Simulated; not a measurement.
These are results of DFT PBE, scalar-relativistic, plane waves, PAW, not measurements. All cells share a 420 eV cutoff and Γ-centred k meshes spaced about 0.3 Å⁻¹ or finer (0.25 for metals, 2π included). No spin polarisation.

These are static total energies at zero pressure.

Two relaxed structures of TaGe3W2:

A.

```
CELL_PARAMETERS angstrom
2.73454 -4.76574 0.00000
2.73454 4.76574 0.00000
0.00000 0.00000 4.36239
ATOMIC_POSITIONS crystal
Ta 0.50000 0.50000 0.00000
Ge 0.00000 0.00000 0.00000
Ge 0.67256 0.32744 0.50000
Ge 0.32744 0.67256 0.50000
W 0.00000 0.50000 0.00000
W 0.50000 0.00000 0.00000
```

B.

```
CELL_PARAMETERS angstrom
4.86682 -4.61668 0.00000
4.86682 4.61668 0.00000
0.00000 0.00000 4.37318
ATOMIC_POSITIONS crystal
Ta 0.87774 0.12226 0.75000
Ta 0.12226 0.87774 0.25000
Ge 0.27440 0.07146 0.75000
Ge 0.07146 0.27440 0.25000
Ge 0.40320 0.59680 0.25000
Ge 0.59680 0.40320 0.75000
Ge 0.72560 0.92854 0.25000
Ge 0.92854 0.72560 0.75000
W 0.21251 0.45539 0.75000
W 0.45539 0.21251 0.25000
W 0.54461 0.78749 0.75000
W 0.78749 0.54461 0.25000
```

Question: Which would you expect to be lower, and how large is the difference?

Answer: A is lower, by 88 meV/atom. A has space group Cmmm (No. 65), 19.0 Å³/atom and no gap on its mesh; B has space group Cmcm (No. 63), 16.4 Å³/atom and no gap. Counting Ge atoms around Ta and W (those within 1.25 times the shortest such distance or 1.15 times the sum of covalent radii), A has Ta 6, W 6 and B has Ta 7, W 7. The lower one is the more open, so pressure narrows the difference. Even the lower one lies +0.15 eV/atom against the reference forms of the elements (uncorrected), so neither is stable at this level. In A, Ta is surrounded by 6 Ge at 2.73 Å and 4 W at 2.75 Å; around Ge on a site of symmetry mmm lie 2 Ta at 2.73 Å and 4 W at 2.75 Å; around W lie 6 Ge at 2.68–2.75 Å, 2 W at 2.73 Å and 2 Ta at 2.75 Å; 1 more site not described. In B, Ta is surrounded by 7 Ge at 2.59–2.77 Å, 2 Ta at 3.14 Å, 2 W at 3.25 Å and 4 W at 3.60 Å; Ge on a site of symmetry m is surrounded by 4 W at 2.56–2.70 Å, 3 Ta at 2.66–2.77 Å, 2 Ge at 2.88 Å, 1 Ge at 3.18 Å and 1 Ge at 3.37 Å; around W lie 7 Ge at 2.56–2.73 Å, 3 W at 3.13–3.23 Å, 1 Ta at 3.25 Å, 2 Ta at 3.60 Å and 2 W at 3.62 Å; 1 more site not described. Both come from trial cells of a structure search, whose lowest cell (P6_3/mcm, 16.3 Å³/atom) lies 31 meV/atom below the lower of the two.

These runs have no spin–orbit coupling, which can matter for Ta and W. Cells relaxed within their symmetry can be saddle points. Some types were kept out of the candidates beforehand, so the set may lack a known form.

Run times: 3 of the runs behind this (PBE cell relaxation; inputs of 6 to 12 atoms) took 78 s to 4.6 min of wall time each, on one thread of Intel Xeon 6975P-C (Granite Rapids). Launch command: `dft run input.yaml --threads 1 --pin off --max-ram 2560MiB --backend cpu --events-out ev --progress --plain --runs-dir out`. The hosts were shared, so the times are rough. The program was a development build.
